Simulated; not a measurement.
**Al started on a Ti site next to an O vacancy in rutile TiO2, 71 atoms, charge +2**

All numbers come from an electronic-structure code (PAW, plane waves, no spin–orbit coupling) at the single k point (¼, ¼, ¼) without its symmetry partners. The atoms were relaxed with PBEsol in a fixed cell; other functionals are single points on those atoms unless said otherwise. The valence top and gap of the host come from its small cell on a dense mesh, with the band extrema sought between the mesh points, lined up by the mean potential, PBEsol gap 1.87 eV, r²SCAN gap 2.24 eV. The charge correction uses an assumed dielectric constant of 100.

Cell: a = 9.183 Å, b = 9.183 Å, c = 8.817 Å, α = 90.00°, β = 90.00°, γ = 90.00°.

Nearest atoms after relaxation, from the placed atom (for vacancies from the middle of the vacant sites): O at 1.79 Å, O at 1.82 Å, O at 1.89 Å, O at 1.92 Å, O at 1.92 Å, Ti at 2.76 Å, O at 3.25 Å, O at 3.25 Å.

Chemical potentials μ are those of reference phases of the elements at zero temperature by the same functional (the usual solids, diamond for C, grey Sn, and the molecules H2, N2, O2, F2, Cl2, Br2 and S8).

```tsv
functional	E(defect) − E(host) − Σ nμ + q·E_VBM (eV)	monopole (eV)	alignment (eV)	formation energy at E_F = VBM (eV)	moment (μB)	wall time, shared host
PBEsol	3.53	0.09	-0.52	3.10	0.9	9.4 s on NVIDIA GB200 (relaxation)
r²SCAN	3.50	0.09	-0.52	3.07	1.0	6.2 s on NVIDIA GB200
```

r²SCAN one-electron levels near the gap (the ten most localised at most), from the host's valence top, not corrected for the charge's images:

| level (eV) | spin | filling | atoms sharing it | element of the atom with most weight |
| --- | --- | --- | --- | --- |
| -0.18 | down | 0.00 | 48.4 | spread |
| 2.42 | down | 0.00 | 27.5 | spread |
| 2.43 | up | 0.00 | 27.0 | spread |
| 2.45 | down | 0.00 | 27.6 | spread |
| 2.47 | up | 0.00 | 27.4 | spread |
| 2.51 | up | 0.00 | 24.2 | spread |
| 2.51 | down | 0.00 | 24.5 | spread |
| 2.52 | down | 0.00 | 24.5 | spread |
| 2.53 | up | 0.00 | 23.7 | spread |

The charge may sit partly in a band of the host, at the cell's one k point and not at the band edge; then the formation energy is too high and the charge correction doesn't apply as it stands.

PBEsol tends to spread a hole over several anions where a hybrid would trap it on one, and single points on PBEsol atoms lack that distortion.

All elements are taken at their own reference at once; growth conditions shift these energies, within the limits that competing phases set.

One k point and a cell of this size can leave errors of several tenths of an eV in such numbers.
